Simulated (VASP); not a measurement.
## LiBr: single point with PBE

LiBr:

```
CELL_PARAMETERS angstrom
3.51961 0.00000 0.00000
0.00000 3.51961 0.00000
0.00000 0.00000 3.51961
ATOMIC_POSITIONS crystal
Li 0.00000 0.00000 0.00000
Br 0.50000 0.50000 0.50000
```

The cell was built by a generator and needn't be a form met in nature.

```json
{
 "Program": "VASP 6.6.1",
 "Task": "single point",
 "Functional": "PBE",
 "Potentials or basis": "VASP PAW PBE potentials, release 64 (Li_sv, Br)",
 "Cutoff": "520 eV",
 "k mesh": "6 × 6 × 6",
 "Occupations": "gaussian, width 0.01 eV",
 "Spin": "no spin polarisation",
 "Dipole correction": "no",
 "Further INCAR settings": "ALGO = Fast; EDIFF = 1e-06; NBANDS = 12"
}
```

The band gap on the k mesh is 3.08 eV, indirect (least direct gap 3.92 eV).

Levels at points of the mesh, in eV from the valence-band top:
```tsv
k point	band 2	band 3	band 4	band 5	band 6	band 7	band 8	band 9
(0.00, 0.00, 0.00)	-14.24	-0.86	-0.86	-0.86	3.08	7.39	7.39	11.27
(0.50, 0.00, 0.00)	-13.82	-3.96	-0.37	-0.37	4.65	8.13	8.62	8.62
(0.50, 0.50, 0.00)	-13.42	-3.33	-3.33	0.00	3.92	8.58	8.58	9.11
(0.50, 0.50, 0.50)	-13.06	-2.50	-2.50	-2.50	4.16	4.16	4.16	9.23
```

Wall time 11 s on 1 thread of Intel(R) Xeon(R) Platinum 8488C (Sapphire Rapids), with other jobs on the host, peak memory 0.14 GiB.

 A k mesh can miss the band edges.
